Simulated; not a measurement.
Level of theory: DFT PBE, scalar-relativistic, plane waves, PAW. All cells share a 420 eV cutoff and Γ-centred k meshes spaced at most about 0.3 Å⁻¹ (about 0.25 or finer for metals, 2π included). No spin polarisation.

Each guess is relaxed in cell and atoms at zero pressure, on a coarse mesh first where it starts far from rest and then on a converged one. The steps can't lower the symmetry of the start, but it can rise. Energies are static (0 K, no zero-point motion).

Two unrelaxed guesses for TaMo₂C₃:

Guess 1.

Space group I4mm (No. 107). a = 4.189 Å, b = 4.189 Å, c = 9.924 Å, α = 90.00°, β = 90.00°, γ = 90.00°
```csv
atom,site,symmetry,x,y,z
Ta,2a,4mm,0.5000,0.5000,0.3571
Mo,4b,2mm.,0.0000,0.5000,0.1429
C,2a,4mm,0.5000,0.5000,0.0204
C,4b,2mm.,0.0000,0.5000,0.3987
```

Guess 2.

Space group P4mm (No. 99). a = 4.294 Å, b = 4.294 Å, c = 5.756 Å, α = 90.00°, β = 90.00°, γ = 90.00°
```tsv
atom	site	symmetry	x	y	z
Ta	1b	4mm	0.5000	0.5000	0.5699
Mo	1a	4mm	0.0000	0.0000	0.5907
Mo	1b	4mm	0.5000	0.5000	0.0609
C	1a	4mm	0.0000	0.0000	0.3181
C	2c	2mm.	0.0000	0.5000	0.6973
```

Question: Which guess leads to the lower structure, and by how much?

Answer: Guess 1 ends lower, by 0.36 eV/atom. Guess 1: I4mm at 14.5 Å³/atom → I4mm at 13.0 Å³/atom; Guess 2: P4mm at 17.7 Å³/atom → P4mm at 12.4 Å³/atom. Counting C atoms around Mo and Ta (those within 1.25 times the shortest such distance or 1.15 times the sum of covalent radii; a plus sign parts nearer from farther groups; a slash parts the counts of unlike sites), the end of guess 1 has Ta 5, Mo 1+3 and the end of guess 2 has Ta 4, Mo 4/5. End of guess 1. Conventional cell: a = 4.319 Å, c = 8.357 Å. Ta has 5 C at 2.12–2.16 Å and 8 Mo at 2.97–3.05 Å; Mo is surrounded by 1 C at 1.98 Å, 3 C at 2.16–2.20 Å, 4 Ta at 2.97–3.05 Å and 4 Mo at 3.05 Å; around C on a site of symmetry 4mm lie 1 Ta at 2.12 Å and 4 Mo at 2.16 Å; 1 more site not described. End of guess 2. Conventional cell: a = 3.003 Å, c = 8.278 Å. Around Ta lie 4 C at 2.12 Å, 4 Ta at 3.00 Å and 5 Mo at 3.01–3.09 Å; Mo on its first site is surrounded by 5 C at 2.14–2.26 Å, 4 Mo at 3.00 Å and 4 Ta at 3.09 Å; C on a site of symmetry 4mm is surrounded by 4 Ta at 2.12 Å and 1 Mo at 2.26 Å; 2 more sites not described.

Ends held by symmetry can be saddle points. Neither end is the lowest form computed: that has space group P6_3/mmc (No. 194) and lies 0.65 eV/atom below the better end. Even the lowest of the cells shown lies +0.41 eV/atom against the elements. These runs have no spin–orbit coupling, which can matter for Ta. Some types were kept out of the candidates beforehand, so the set may lack a known form.
